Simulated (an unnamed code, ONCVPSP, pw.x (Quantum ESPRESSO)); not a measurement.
## What a changed setting does to a pw.x run (bcc Co)

Potential: optimised norm-conserving Vanderbilt (ONCV), ONCVPSP 4.0.1.1 (patched build), PBE; core [Ar], reference 3d7 4s2; waves: 4s: rc 2.50 bohr, ncon 4, nbas 7, qcut 3 1/bohr, 1 projector; p scattering state at 0.25 Ha: rc 2.55 bohr, ncon 4, nbas 7, qcut 2.6 1/bohr, 3 projectors, debl 3 Ha; 3d: rc 1.65 bohr, ncon 4, nbas 9, qcut 10.6 1/bohr, 3 projectors, debl 2.1 Ha; local part: polynomial inside 1.45 bohr (lpopt 3, dvloc0 0 Ha); core correction: Teter function, fcfact 5.25, rcfact 1.35. In the p channel the program set the typed energies aside and used 0.050, 3.050, 6.050 Ha.

The reference run (k-mesh 17³, cutoffs 110/440 Ry, Fermi–Dirac 0.01 Ry, mixing_beta 0.4, conv_thr 1e-9, no spin) gives -0.30 GPa at 10.618 Å³/atom, where all-electron LAPW gives -0.22 GPa. This run, with its own iteration cap, changes tot_charge to -2, a wrong or extreme entry chosen on purpose.

```
&control
  calculation='scf', prefix='x', pseudo_dir='./', outdir='./tmp', tstress=.true., disk_io='none'
/
&system
  ibrav=0, nat=1, ntyp=1, ecutwfc=110, ecutrho=440, nbnd=12,
  occupations='smearing', smearing='fd', degauss=0.01, tot_charge=-2
/
&electrons
  conv_thr=1e-09, mixing_beta=0.4, electron_maxstep=70
/
ATOMIC_SPECIES
Co 1.0 Co.UPF
CELL_PARAMETERS angstrom
  -1.38461036 1.38461036 1.38461036
  1.38461036 -1.38461036 1.38461036
  1.38461036 1.38461036 -1.38461036
ATOMIC_POSITIONS crystal
Co 0.0000 0.0000 0.0000
K_POINTS automatic
17 17 17 0 0 0
```

```bash
pw.x < Co.scf.in > Co.scf.out
```

Q: How does the run end?

A: It converges in 9 iterations; the free energy moves by +32.58 eV/atom and the pressure by +607.24 GPa. The cell is charged against a uniform background, so energy and pressure depend on the zero of the potential and are not those of the crystal.

```
Message from routine setup:
     using ibrav=0 with symmetry is DISCOURAGED, use correct ibrav instead
     lattice parameter (alat)  =       4.5320  a.u.
     unit-cell volume          =      71.6538 (a.u.)^3
     number of electrons       =        11.00
     number of Kohn-Sham states=           12
     kinetic-energy cutoff     =     110.0000  Ry
     charge density cutoff     =     440.0000  Ry
     scf convergence threshold =      1.0E-09
     Exchange-correlation= PBE
     number of k points=   165  Fermi-Dirac smearing, width (Ry)=  0.0100
     iteration #  1     ecut=   110.00 Ry     beta= 0.40
     total energy              =     -62.75849101 Ry
     estimated scf accuracy    <       3.02315610 Ry
     iteration #  2     ecut=   110.00 Ry     beta= 0.40
     total energy              =     -63.59189208 Ry
     estimated scf accuracy    <       0.31237580 Ry
     iteration #  3     ecut=   110.00 Ry     beta= 0.40
     total energy              =     -63.64478965 Ry
     estimated scf accuracy    <       0.00069104 Ry
     iteration #  4     ecut=   110.00 Ry     beta= 0.40
     total energy              =     -63.64531590 Ry
     estimated scf accuracy    <       0.00051899 Ry
     iteration #  5     ecut=   110.00 Ry     beta= 0.40
     total energy              =     -63.64532888 Ry
     estimated scf accuracy    <       0.00006758 Ry
     iteration #  6     ecut=   110.00 Ry     beta= 0.40
     total energy              =     -63.64533577 Ry
     estimated scf accuracy    <       0.00000395 Ry
     iteration #  7     ecut=   110.00 Ry     beta= 0.40
     total energy              =     -63.64533699 Ry
     estimated scf accuracy    <       0.00000016 Ry
     iteration #  8     ecut=   110.00 Ry     beta= 0.40
     total energy              =     -63.64533699 Ry
     estimated scf accuracy    <       0.00000005 Ry
     iteration #  9     ecut=   110.00 Ry     beta= 0.40
     the Fermi energy is    18.4097 ev
!    total energy              =     -63.64533700 Ry
     estimated scf accuracy    <          5.7E-10 Ry
     smearing contrib. (-TS)   =      -0.00260327 Ry
     The total energy is F=E-TS. E is the sum of the following terms:
     one-electron contribution =       7.01633080 Ry
     hartree contribution      =      11.93321185 Ry
     xc contribution           =     -26.26243933 Ry
     ewald contribution        =     -56.32983706 Ry
     convergence has been achieved in   9 iterations
          total   stress  (Ry/bohr**3)                   (kbar)     P=     6069.39
     Message from routine punch:
     Nothing written, as per user request (disk_io='none')
```

The run took about 30 s on one core of a shared host (Neoverse-V1, 32 threads, 124 GiB, load 26).

Quantum ESPRESSO was version 7.5.
